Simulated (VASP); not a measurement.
Runs of VASP 6.6.1 on TcO2. It takes space group Fm-3m (No. 225, cubic). Conventional cell: a = 4.901 Å, b = 4.901 Å, c = 4.901 Å, α = 90.00°, β = 90.00°, γ = 90.00°. Tc (site symmetry m-3m) is surrounded by 8 O at 2.12 Å. O (site symmetry -43m) is surrounded by 4 Tc at 2.12 Å. The cell comes from a database or a generator and needn't be the stable form of this composition.

```tsv
spin	U	fixed moment (μB)	further INCAR settings	gap on the mesh (eV)	pressure (GPa)	moment (μB)
collinear, random start	Tc d U = 7 eV	-	ALGO = Fast; EDIFF = 1e-06	none	-7.9	1.00
off	Tc d U = 8 eV	-	ALGO = Fast; EDIFF = 1e-06	none	-5.2	-
collinear, ferromagnetic start	Tc d U = 8 eV	2	ALGO = Normal; EDIFF = 1e-06	-	(a)	2.00
collinear, zero start	Tc d U = 7 eV	-	ALGO = Normal; EDIFF = 1e-06	none	-8.0	0.00
collinear, random start	Tc d U = 8 eV	-	ALGO = Normal; EDIFF = 1e-06	none	-6.2	1.00
collinear, ferromagnetic start	Tc d U = 8 eV	-	ALGO = Fast; EDIFF = 1e-06	none	-6.2	1.00
collinear, ferromagnetic start	Tc d U = 7 eV	-	ALGO = Normal; EDIFF = 1e-07	none	-7.9	1.00
collinear, zero start	Tc d U = 8 eV	-	ALGO = Fast; EDIFF = 1e-07	none	-5.2	0.00
collinear, ferromagnetic start	Tc d U = 7 eV	2	ALGO = Fast; EDIFF = 1e-07	-	4.5	2.00
```

Alike in all rows: task single point; level PBEsol+U; potentials or basis VASP PAW PBE potentials, release 64 (Tc_pv, O); cell as given; k mesh 7 × 7 × 7; cutoff (eV) 520; smearing gaussian 0.05 eV.

Question: Fill in the values left out.

Answer: (a) 6.5.

Caveats: the PAW data sets were made with another functional, which shifts forces and pressure a little; the moment is held away from its start (some runs); the total moment is fixed, so each spin has its own Fermi level (some runs); an odd number of electrons without spin polarisation forces a metal (some runs); a magnetic or distorted state may lie lower (some runs); U without spin polarisation on a metal has little footing (some runs).

A k mesh can miss the band edges, and the runs leave out spin-orbit coupling on Tc.

A gap of «none» marks a metal or a gap under the smearing width.

Time and hardware: 9 timed runs behind this (PBEsol+U single point; inputs of 3 atoms) took 18 to 50 s of wall time each (median 34 s), on one MPI rank of Intel Xeon Platinum 8259CL (Skylake/Cascade Lake). Launch command: `mpirun -np 1 vasp_std > vasp.out`. The hosts were shared, so the times are rough.
